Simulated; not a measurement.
Migration barriers of cation vacancies in perovskite crystals

Calculated with an electronic-structure code (density functional theory, PAW, plane waves); no spin–orbit coupling unless a column names it. Nudged elastic band with a climbing image, PBEsol, fixed supercells of 39 atoms, the single k point (¼, ¼, ¼) without its symmetry partners, no charge corrections. The last column is HSE06 on the PBEsol first end and highest image.

```
crystal  atom that jumps  cell charge  moment (μB)  jump of the moving atom (Å)  barrier forward (eV)  barrier back (eV)  HSE06 forward (eV)
 CaTiO3               Ca           −2  0 (no spin)                         3.74                  2.67               2.59                2.87
 CsCaF3               Cs           −1  0 (no spin)                         4.49                  1.93               1.93                2.18
CsPbCl3               Cs           −1  0 (no spin)                         5.49                  0.60               0.55                0.78
 CsSnI3               Cs           −1  0 (no spin)                         6.17                  0.54               0.57                0.63
  KMgF3                K           −1  0 (no spin)                         3.99                  2.17               2.17                2.35
  KZnF3                K           −1  0 (no spin)                         4.05                  1.69               1.69                1.91
 LiBaF3               Ba           −2  0 (no spin)                         3.96                  2.39               2.39                2.55
 SrHfO3               Hf           −4  0 (no spin)                         4.00                  5.02               5.02                5.50
 SrTiO3               Sr           −2  0 (no spin)                         3.89                  3.98               3.98                4.31
 SrZrO3               Zr           −4  0 (no spin)                         4.01                     ?                  ?                   ?
```

Estimate the barrier for the jump of Zr in SrZrO3 (cation vacancy, charge −4).

The run gave 4.64 eV forward and 4.64 eV back, HSE06 5.04 eV forward.

With an assumed attempt frequency of 10¹³ per second, and taking the larger of each row's two barriers, how often does the easiest jump occur at 300 K and at 1000 K?

Cs in CsSnI3 (q = −1), 0.57 eV: 10¹³·exp(−0.57/0.02585) ≈ 3e+03 and 10¹³·exp(−0.57/0.08617) ≈ 1e+10 per second.

Each band follows one chosen jump, which needn't be the easiest path; unequal barriers mean that the two ends are different sites or relaxed differently. The one k point singles out an axis, so ends can be distorted along it. The cells have the cubic metric; several of these crystals tilt, and tilts can enter the barrier. These are migration barriers alone; diffusion also needs the defect to form.

The barriers rise with the charge of the moving ion: every monovalent cation lies below every divalent one, and Zr and Hf lie highest. A highly charged cation gives up more electrostatic and covalent binding to its anions when it leaves its site. Zr and Hf are nearly equal in size, so the higher barrier for Hf probably reflects stronger bonding to oxygen rather than a tighter passage.

Jump length doesn't control the barrier, since Cs moves farthest in CsSnI3 and CsPbCl3 yet meets the least resistance. Their large, polarizable anions and soft frameworks let the passage open cheaply, whereas the fluorides are stiffer. Between the titanates, the smaller Ca ion probably squeezes through the oxygen window more easily than Sr.

HSE06 raises every forward barrier but keeps their order. Still, CsSnI3 and CsPbCl3 are too close to rank firmly, as their backward barriers reverse the order. Whether a nearby oxygen vacancy would ease the Zr jump remains open.

Timing: 10 timed runs behind this (PBEsol path search; inputs of 39 atoms) needed 12 to 85 s of wall time each (median 31 s), on one NVIDIA GB200 or GB300 GPU, with 8 threads of Arm Neoverse V2. Launch command of the longest: `dft run in.yaml --threads 8 --pin off --max-ram 118750MiB --runs-dir r --events-out ev --progress --plain --backend cuda --devices 0,`. The hosts were shared with other jobs. The program was a development build.
